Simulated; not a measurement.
Charge transition levels of P started on an O site in cubic perovskite BaZrO3

Supercell of 40 atoms (a = 8.362 Å, b = 8.362 Å, c = 8.362 Å, α = 90.00°, β = 90.00°, γ = 90.00°), the single k point (¼, ¼, ¼) without its symmetry partners, the program with PAW and plane waves, without spin–orbit coupling. Each charge state was relaxed with PBEsol; other functionals are single points on PBEsol atoms; where several starts ran, each row takes the lowest. The valence top and gap of the host come from its small cell on a dense mesh, with the band extrema sought between the mesh points, lined up by the mean potential. Energies hold the monopole and alignment terms (assumed dielectric constant 40) and put the Fermi level at the host's valence top.

PBEsol (host gap 3.17 eV):

```
charge  energy less that of q = 0 (eV)  moment (μB)  nearest atoms to the placed atom or the middle of the vacant sites (Å)
     0                           0.000          1.0                      Zr 2.39, Zr 2.39, O 2.88, O 2.92, Ba 2.97, Ba 3.03
    −1                           1.969  0 (no spin)                     Zr 2.35, Zr 2.35, Ba 2.92, Ba 2.95, Ba 3.06, O 3.06
```

(1) Where do the PBEsol transition levels lie? A level (q/q′) is [E(q′) − E(q)]/(q − q′).

HSE06 (host gap 4.74 eV):

| charge | energy less that of q = 0 (eV) | moment (μB) | nearest atoms to the placed atom or the middle of the vacant sites (Å) |
| --- | --- | --- | --- |
| 0 | 0.000 | 1.0 | Zr 2.39, Zr 2.39, O 2.88, O 2.92, Ba 2.97, Ba 3.03 |
| −1 | 2.925 | 0 (no spin) | Zr 2.35, Zr 2.35, Ba 2.92, Ba 2.95, Ba 3.06, O 3.06 |

(2) Where do the HSE06 transition levels lie? A level (q/q′) is [E(q′) − E(q)]/(q − q′).

(3) By HSE06 the formation energies against the elements at the valence top are 8.54 eV (q = 0), 11.47 eV (q = −1). Which of these states is stable with the Fermi level 1.19 eV above the valence top?

Semilocal functionals tend to spread a hole or an electron that a hybrid traps, and a hybrid on PBEsol atoms lacks the distortion that traps it.

The ideal cubic host may itself distort around the defect, which enters these energies.

Answers

(1) Among the charges computed, from the valence top: (0/−1) at 1.97 eV.

(2) Among the charges computed, from the valence top: (0/−1) at 2.93 eV.

(3) E(q) + q·E_F gives 8.54 eV (q = 0), 10.28 eV (q = −1), so q = 0 (charges beyond the list could lie lower).

Phosphorus on the oxygen site is a deep acceptor: both functionals put (0/−1) somewhat above the middle of their own gap, at 1.97 eV with PBEsol and 2.93 eV with HSE06. Phosphorus has one valence electron fewer than oxygen, so the neutral centre probably carries a hole in a P 3p shell, consistent with its moment of 1.0 μB, and the added electron fills that shell. Since phosphorus is less electronegative than oxygen, its 3p states should lie well above the O 2p valence band, which explains why the acceptor level is so deep. It would therefore not supply free holes by thermal ionisation. The higher level in HSE06 may largely reflect a lowered O 2p band edge.

The two Zr neighbours move in only from 2.39 to 2.35 Å on charging, which suggests stronger attraction to a more anionic phosphorus. The neutral formation energy of 8.54 eV fits the poor match of a large phosphide-like ion to an oxide site. Whether phosphorus would prefer a cation site, as its oxide chemistry suggests, remains untested.

Wall times: PBEsol single point (7 runs), 1.1 to 9.9 s each on 2 to 8 threads, plus one NVIDIA GB300 GPU for 2 of the runs; PBEsol relaxation (2 runs, 40 atoms), 21 to 49 s each on one NVIDIA H100 GPU, with 2 threads; HSE06 single point (9 runs), 3.9 s to 16 min each on 2 to 8 threads, plus one NVIDIA GB300 or H100 GPU for 4 of the runs. They ran on 2 to 8 threads of AMD EPYC 7R13 or Arm Neoverse V2 (where recorded), plus one NVIDIA GB300 or H100 GPU for 8 of the runs. Launch command of the longest: `dft run in.yaml --threads 8 --pin off --max-ram 118750MiB --runs-dir r --events-out ev --progress --plain --backend cuda --devices 0,`. This isn't a like-for-like benchmark. Some machines were shared, so the times are rough. The program was a development build.
